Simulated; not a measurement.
Theory: DFT PBE, scalar-relativistic, plane waves, PAW. All cells share a 420 eV cutoff and Γ-centred k meshes spaced at most about 0.3 Å⁻¹ (2π included). No spin polarisation.

All energies are static (0 K, no zero-point motion).

Compare these two cells of Al₃BP₄, each relaxed at this level.

1.

```yaml
crystal:
  lattice:
    - [7.43129, 0.00000, 0.00000]
    - [0.00000, 6.43303, 0.00000]
    - [0.00000, 0.00000, 6.11944]
  atoms:
    - { symbol: Al, position: [0.50000, 0.84648, 0.99766] }
    - { symbol: Al, position: [0.74751, 0.67278, 0.49896] }
    - { symbol: Al, position: [0.25249, 0.67278, 0.49896] }
    - { symbol: Al, position: [0.00000, 0.15352, 0.49766] }
    - { symbol: Al, position: [0.24751, 0.32722, 0.99896] }
    - { symbol: Al, position: [0.75249, 0.32722, 0.99896] }
    - { symbol: B, position: [0.00000, 0.82881, 0.99839] }
    - { symbol: B, position: [0.50000, 0.17120, 0.49839] }
    - { symbol: P, position: [0.00000, 0.82135, 0.32782] }
    - { symbol: P, position: [0.22102, 0.68077, 0.88772] }
    - { symbol: P, position: [0.77898, 0.68077, 0.88772] }
    - { symbol: P, position: [0.50000, 0.87863, 0.38775] }
    - { symbol: P, position: [0.50000, 0.17865, 0.82783] }
    - { symbol: P, position: [0.72102, 0.31923, 0.38772] }
    - { symbol: P, position: [0.27898, 0.31923, 0.38772] }
    - { symbol: P, position: [0.00000, 0.12137, 0.88775] }
```

2.

```yaml
crystal:
  lattice:
    - [5.27664, 0.00000, 0.00000]
    - [0.00000, 5.27664, 0.00000]
    - [0.00000, 0.00000, 5.27664]
  atoms:
    - { symbol: Al, position: [0.50000, 0.00000, 0.50000] }
    - { symbol: Al, position: [0.50000, 0.50000, 0.00000] }
    - { symbol: Al, position: [0.00000, 0.50000, 0.50000] }
    - { symbol: B, position: [0.00000, 0.00000, 0.00000] }
    - { symbol: P, position: [0.22592, 0.77409, 0.77409] }
    - { symbol: P, position: [0.22592, 0.22592, 0.22592] }
    - { symbol: P, position: [0.77409, 0.77409, 0.22592] }
    - { symbol: P, position: [0.77409, 0.22592, 0.77409] }
```

Task: Which is lower in energy, and by how much?

Result: Cell 1 is lower, by 55 meV/atom. Cell 1 has Al and B ordered on wurtzite sites, space group Pmn2_1 (No. 31), 18.3 Å³/atom and a gap of 1.30 eV on its mesh; cell 2 has Al and B ordered on zinc blende sites, space group P-43m (No. 215), 18.4 Å³/atom and a gap of 1.04 eV. In cell 1, around Al on a site of symmetry m lie 4 P at 2.38–2.43 Å; B has 4 P at 2.00–2.02 Å; P on a site of symmetry m is surrounded by 1 B at 2.02 Å and 3 Al at 2.35–2.38 Å; 3 more sites not described. In cell 2, Al has 4 P at 2.37 Å; B is surrounded by 4 P at 2.06 Å; P is surrounded by 1 B at 2.06 Å and 3 Al at 2.37 Å. Both come from invented guesses.

Kohn–Sham gaps at this level usually fall short of measured ones. Cells relaxed within their symmetry can be saddle points.
